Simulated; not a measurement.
Cd₂SeS as one 4-atom ordering (P-4m2) on the zincblende lattice, relaxed with r2SCAN: 3 runs in a PAW code, each a calculation of independent-particle optics. It is tetragonal, P-4m2 (No. 115); a = 4.248 Å, c = 6.001 Å in the conventional setting, 27.07 Å³ an atom. S is surrounded by 4 Cd at 2.56 Å; Cd is surrounded by 2 S at 2.56 Å and 2 Se at 2.64 Å; Se is surrounded by 4 Cd at 2.64 Å. Spin-unpolarised throughout. Whether this structure exists isn't addressed.

```
CELL_PARAMETERS angstrom
4.24775 0.00000 0.00000
0.00000 4.24775 0.00000
0.00000 0.00000 6.00107
ATOMIC_POSITIONS crystal
S 0.00000 0.00000 0.00000
Cd 0.00000 0.50000 0.76197
Se 0.50000 0.50000 0.50000
Cd 0.50000 0.00000 0.23803
```

On meshes this coarse, single peaks can be features of the mesh. No local fields, no excitons; the zone sum runs over the cells of the mesh, and ε∞ includes the bands left out of the spectrum. Up to four peaks are listed, those above 15 % of the tallest and inside the complete range; the four can differ from row to row.

```
functional  k mesh  broadening (eV)    scissors (eV)  range (eV)  direct gap on the mesh before scissors (eV)  ε∞ xx  ε∞ yy  ε∞ zz  complete up to (eV)  tallest peaks of mean ε₂ (eV)
    r2SCAN   4×4×4              0.1             0.00        0–12                                         1.23   6.20   6.20   6.20                 12.0            4.30 5.95 7.20 7.80
       PBE   4×4×4              0.1  0.96 (to HSE06)        0–12                                         0.76   6.13   6.13   6.12                 12.0            4.70 6.50 8.05 8.35
```

Question: Estimate from these rows what the further settings give.

| functional | k mesh | broadening (eV) | scissors (eV) | range (eV) |
| --- | --- | --- | --- | --- |
| PBE | 4×4×4 | 0.1 | 0.00 | 0–12 |

Answer:

| functional | k mesh | broadening (eV) | scissors (eV) | range (eV) | direct gap on the mesh before scissors (eV) | ε∞ xx | ε∞ yy | ε∞ zz | complete up to (eV) | tallest peaks of mean ε₂ (eV) |
| --- | --- | --- | --- | --- | --- | --- | --- | --- | --- | --- |
| PBE | 4×4×4 | 0.1 | 0.00 | 0–12 | 0.76 | 7.40 | 7.40 | 7.36 | 12.0 | 3.75 5.55 7.10 7.35 |

Spin-orbit coupling is left out.

Run times: 3 timed runs behind this (inputs of 4 atoms) needed 20 to 33 s of wall time each, on 4 threads of Arm Neoverse V2. Launch command: `dft run input.yaml --threads 4 --pin off --max-ram 3686MiB --backend cpu --events-out ev --progress --plain --runs-dir out`. The hosts were shared with other jobs. The program was a development build.
